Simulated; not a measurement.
**Energy ranking of Mn₂SbN₃ structures**

Theory: DFT PBE, scalar-relativistic, plane waves, PAW. Settings: cutoff 420 eV, Γ-centred meshes spaced at most about 0.3 Å⁻¹, and about 0.25 Å⁻¹ or finer for metals (2π included), Gaussian smearing. Spin is collinear in cells that carry moments; the others ran without spin or lost their moments.

Energies over the elements count from the elements' standard structures at the same level (N₂ as a molecule), with no fitted energy shifts.

All energies are static (0 K, no zero-point motion). The comparison covers the computed candidates alone. Spin–orbit coupling, which can matter for Sb, is left out. A magnetic state wasn't ruled out in cells without spin, among them Cm, R-3m. Another magnetic order may lie lower.

Invented guesses were relaxed alike, and ends that match in structure, energy and magnetic state were merged. ΔE counts from the first row. Coordination counts N atoms around Mn and Sb (those within 1.25 times the shortest such distance or 1.15 times the sum of covalent radii; a plus sign parts nearer from farther groups; the shortest distance is added where it is long for a bond).

```csv
#,reached from,type and space group,atoms,Å³/atom,coordination,ΔE (meV/atom),gap on mesh (eV),moments
1,"a relaxed cell, shaken at random and relaxed again",Cm (No. 8),6,14.4,"Mn 3, Sb 2",0,0.00,none
2,random cell,R-3m (No. 166),6,14.2,"Mn 3, Sb 6+6 from 2.8 Å",30,0.00,none
3,NaH2Pd3 type (Cmmm),Cmmm (No. 65),6,11.4,"Mn 5, Sb 2+8 from 2.6 Å",103,0.00,"parallel, 1.9 μB"
4,random cell,P4/mmm (No. 123),6,14.9,"Mn 2+4, Sb 2",139,0.00,"parallel, 2.2 μB"
5,random cell,P6/mmm (No. 191),6,11.3,"Mn 6, Sb 6 from 2.6 Å",162,0.00,"parallel, 2.9 μB"
```

The lowest: Space group Cm (No. 8), monoclinic, a = 6.844 Å, b = 5.807 Å, c = 4.450 Å, β = 102.8°. Mn on its first site is surrounded by 3 N at 1.69–1.74 Å, 1 Sb at 2.61 Å and 1 Sb at 2.83 Å; Mn on its second site is surrounded by 3 N at 1.70–1.73 Å and 1 Sb at 2.62 Å; Sb has 2 N at 2.31 Å, 2 Mn at 2.61–2.62 Å and 1 Mn at 2.83 Å; N on a site of symmetry 1 is surrounded by 2 Mn at 1.73–1.74 Å and 1 Sb at 2.31 Å; N on a site of symmetry m is surrounded by 2 Mn at 1.69–1.70 Å. Its energy over the elements is +0.25 eV/atom. It can't be a ground state, since the elements alone are lower. An observed structure of this formula, if there is one, may be missing.

```
Mn Sb N
1.0
     3.42179   -2.90333    0.00000
     3.42179    2.90333    0.00000
    -0.98480    0.00000    4.33956
Mn Sb N
2 1 3
Direct
  0.21681 0.21681 0.79253
  0.79211 0.79211 0.22706
  0.45040 0.45040 0.40188
  0.51108 0.02920 0.02964
  0.02920 0.51108 0.02964
  0.00097 0.00097 0.51875
```

The second: Space group R-3m (No. 166), trigonal, a = 5.654 Å, c = 9.242 Å. Around Mn lie 3 N at 1.71 Å and 1 Sb at 2.58 Å; around Sb lie 2 Mn at 2.58 Å and 6 N at 2.83 Å; N has 2 Mn at 1.71 Å, 2 Sb at 2.83 Å and 4 N at 2.83 Å. The shortest distance is 1.69 Å (Mn–N) in the first and 1.71 Å (Mn–N) in the second. Cells relaxed within their symmetry can be saddle points.

```cif
data_structure
_symmetry_space_group_name_H-M 'R-3m:H'
_symmetry_Int_Tables_number 166
_cell_length_a 5.6536
_cell_length_b 5.6536
_cell_length_c 9.2420
_cell_angle_alpha 90.000
_cell_angle_beta 90.000
_cell_angle_gamma 120.000
_cell_volume 255.82
loop_
_atom_site_label
_atom_site_type_symbol
_atom_site_symmetry_multiplicity
_atom_site_Wyckoff_symbol
_atom_site_fract_x
_atom_site_fract_y
_atom_site_fract_z
_atom_site_occupancy
Mn1 Mn 6 c 0.33333 0.66667 0.44579 1
Sb1 Sb 3 b 0.33333 0.66667 0.16667 1
N1 N 9 d 0.16667 0.33333 0.83333 1
```

Some types were kept out of the candidates beforehand, so the set may lack a known form.
